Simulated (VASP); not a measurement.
Crystal: ZrS2.

```xyz
3
Lattice="4.2754 0.0000 0.0000 -2.1377 3.7026 0.0000 0.0000 0.0000 3.6090" Properties=species:S:1:pos:R:3 pbc="T T T"
Zr    2.1377    1.2342    1.8045
S     0.0000    0.0000    1.8045
S     0.0000    2.4684    0.0000
```

The cell was built by a generator and needn't be a form met in nature.

```yaml
Program: VASP 6.6.1
Task: relaxation of cell and atoms
Functional: PBEsol
Potentials_or_basis: VASP PAW PBE potentials, release 64 (Zr_sv, S)
Cutoff: 600 eV
k_mesh: 5 × 5 × 5
Occupations: fermi-dirac, width 0.05 eV
Spin: no spin polarisation
```

At the start: pressure -4.1 GPa; volume 19.04 Å³/atom.

Where does the relaxation end?

Over 9 steps the energy falls by 14.0 meV/atom and the volume is 18.08 Å³/atom (-5.0 %); space group P-6m2 (No. 187, to 0.05 Å).

Step by step:
| step | energy change (eV) | largest force (eV/Å) | pressure (GPa) | volume (Å³) |
| --- | --- | --- | --- | --- |
| 1 | 0.0000 | 0.0003 | -4.10 | 57.13 |
| 2 | -0.0108 | 0.0003 | 4.03 | 53.19 |
| 3 | -0.0300 | 0.0001 | 0.16 | 54.89 |
| 4 | -0.0413 | 0.0001 | 0.05 | 54.35 |
| 5 | -0.0419 | 0.0002 | 0.07 | 54.18 |
| 6 | -0.0419 | 0.0002 | 0.08 | 54.20 |
| 7 | -0.0419 | 0.0001 | 0.08 | 54.21 |
| 8 | -0.0419 | 0.0001 | -0.10 | 54.30 |
| 9 | -0.0419 | 0.0000 | 0.00 | 54.25 |

Final structure:
```cif
data_structure
_symmetry_space_group_name_H-M 'P 1'
_symmetry_Int_Tables_number 1
_cell_length_a 4.2428
_cell_length_b 4.2428
_cell_length_c 3.4797
_cell_angle_alpha 90.000
_cell_angle_beta 90.000
_cell_angle_gamma 120.001
_cell_volume 54.25
loop_
_atom_site_label
_atom_site_type_symbol
_atom_site_fract_x
_atom_site_fract_y
_atom_site_fract_z
_atom_site_occupancy
Zr1 Zr 0.66667 0.33333 0.50000 1
S1 S 0.00000 0.00000 0.50000 1
S2 S 0.33333 0.66667 0.00000 1
```

Caveat: the PAW data sets were made with another functional, which shifts forces and pressure a little.

Cost: the PBEsol cell relaxation behind this (3 atoms in its input) needed 2 min (wall time) on one MPI rank of Intel Xeon 6975P-C (Granite Rapids). The command was `mpirun -np 1 vasp_std > vasp.out`. The host was shared with other jobs, which can slow a run.
